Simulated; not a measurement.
In2GaAs3 (P3m1)

Level of theory: DFT PBE, scalar-relativistic, plane waves, PAW.

Plane waves to 420 eV, a k mesh through Γ of 12×12×4 on the computed 6-atom cell and Gaussian smearing (0.10 eV); no spin polarisation.

The structure is relaxed at this level of theory with its symmetry kept, and needn't be the ground state of this composition.

```
In Ga As
1.0
     4.27281    0.00000    0.00000
    -2.13641    3.70036    0.00000
     0.00000    0.00000   10.49223
In Ga As
2 1 3
Direct
  0.00000 0.00000 0.00533
  0.33333 0.66667 0.66029
  0.66667 0.33333 0.33273
  0.00000 0.00000 0.75117
  0.33333 0.66667 0.40486
  0.66667 0.33333 0.09563
```

| Property | Result |
| --- | --- |
| Space group | P3m1 (No. 156) |
| Volume per atom | 27.65 Å³ |
| Formation energy from the elements' standard states (uncorrected) | -0.255 eV/atom |
| Kohn–Sham band gap | zero, with almost no states at the Fermi level |
| Density of states at the Fermi level | 0.0 states/eV per cell |
| Orbital (Löwdin) character within 0.5 eV of the Fermi level | As 4p 80 %, In 5p 11 % |
| Bader charge by site (e) | In (1 in the cell) 0.74, In (1 in the cell) 0.73, Ga (1 in the cell) 0.66, As (1 in the cell) -0.74, As (1 in the cell) -0.66, As (1 in the cell) -0.72 |

The cell was found from a structure generator's guess, not taken from experiment. Löwdin shares on free-atom orbitals overweight diffuse shells.

Wall-clock times with 6 atoms in the input, where recorded: PBE cell relaxation, 6.7 min; PBE single point, 7.1 min. They ran on one thread of AMD EPYC (Zen 3). Launch command: `dft run input.yaml --threads 1 --pin off --max-ram 2560MiB --backend cpu --events-out ev --progress --plain --runs-dir out`. Each time covers all that its run computed. The hosts were shared with other jobs. The program was a development build.
